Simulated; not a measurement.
ThP: energy above zero pressure cell and pressure against volume per atom

Results calculated with an electronic-structure code, not measured. Plane-wave density functional theory, PAW datasets, Gaussian smearing 0.05 eV: one cell with all forces under 0.002 eV/angstrom; stress (xx yy zz yz xz xy) and pressure positive in compression; spin moments; energy counted from the lowest of this functional's runs near zero pressure.

Cell of the first row (space group Fm-3m, No. 225):
```
CELL_PARAMETERS angstrom
0.00000 2.91350 2.91350
2.91350 0.00000 2.91350
2.91350 2.91350 0.00000
ATOMIC_POSITIONS crystal
Th 0.50000 0.50000 0.50000
P 0.00000 0.00000 0.00000
```

Settings of every row: functional r2SCAN; exact exchange fraction 0; fraction rule fixed; exchange screening 0 Å⁻¹; dispersion none; spin treatment none; moment partition spheres; spin axis none; wave cutoff 500 eV; k mesh 8x8x8; SCF start atoms; lower state search light; symmetry use detected.

Atom first moment, atom hubbard u: 0 on all atoms.

Limits: no spin-orbit coupling, which matters for these elements.

```csv
row,volume per atom (Å³),energy above zero pressure cell (meV per atom),pressure (GPa)
1,24.731,4.43,2.65
2,24.771,3.8,2.45
3,25.168,0.16,0.5
4,25.277,0,0
5,25.782,3.55,-2.21
6,26.288,?,?
```

Question: what energy above zero pressure cell and pressure should row 6 give?

Worked fit of energy above zero pressure cell. Take u = (V_r/V)^(2/3) − 1 with V_r = 25.168 Å³ an atom, which is twice the finite (Eulerian) strain; such expansions in the strain, on which the Birch-Murnaghan equation of state is built, carry the rest volume and the bulk modulus. The shown rows have u = 0.01175, 0.01066, 0, -0.00288, -0.01594. Least squares give energy above zero pressure cell = 0.165 + 118.97 × u + 20786 × u² meV per atom; a straight line predicts inner rows, each left out in turn, worse (root mean square 2.4 against 0.0094 meV per atom). The rows lie off it by 0.00, 0.00, -0.01, 0.01, 0.00. Its lowest point lies at u = -0.0029, or V = 25.28 Å³ an atom, and the curvature there gives the bulk modulus at fixed shape and fractions, B = (4/9)(1 + u)² E″(u)/V = 116 GPa. The withheld row has u = -0.02861, so the fit gives 0.165 + 118.97 × (-0.02861) + 20786 × (-0.02861)² = 13.78 meV per atom.

The calculation gave 13.7 meV per atom. The fit lies 0.08 meV per atom (0.58 % of the column's range) above it; its largest miss of a shown row is 0.01 meV per atom. This row lies beyond the range of the fit.

Worked fit of pressure. Take u = (V_r/V)^(2/3) − 1 with V_r = 25.168 Å³ an atom, which is twice the finite (Eulerian) strain; such expansions in the strain, on which the Birch-Murnaghan equation of state is built, carry the rest volume and the bulk modulus. The shown rows have u = 0.01175, 0.01066, 0, -0.00288, -0.01594. Least squares give pressure = 0.504 + 177.47 × u + 454 × u² GPa; a straight line predicts inner rows, each left out in turn, worse (root mean square 0.054 against 0.0066 GPa). All shown rows lie on it to the printed digit. The pressure vanishes at u = -0.0029, or V = 25.28 Å³ an atom, and there the bulk modulus at fixed shape and fractions is B = −V dP/dV = (2/3)(1 + u) dP/du = 116 GPa. The withheld row has u = -0.02861, so the fit gives 0.504 + 177.47 × (-0.02861) + 454 × (-0.02861)² = -4.20 GPa.

The calculation gave -4.2 GPa. The fit meets it to the printed digit. This row lies beyond the range of the fit.

Time and hardware: 6 timed runs behind this (r2SCAN single point; inputs of 2 atoms) needed 2.3 to 2.5 s of wall time each (median 2.4 s), on 4 threads of Arm Neoverse N1. Launch command: `dft run input.yaml --threads 4 --pin off --max-ram 6144MiB --backend cpu --events-out ev --progress --plain --runs-dir out`. The hosts were shared, so the times are rough. The program was a development build.
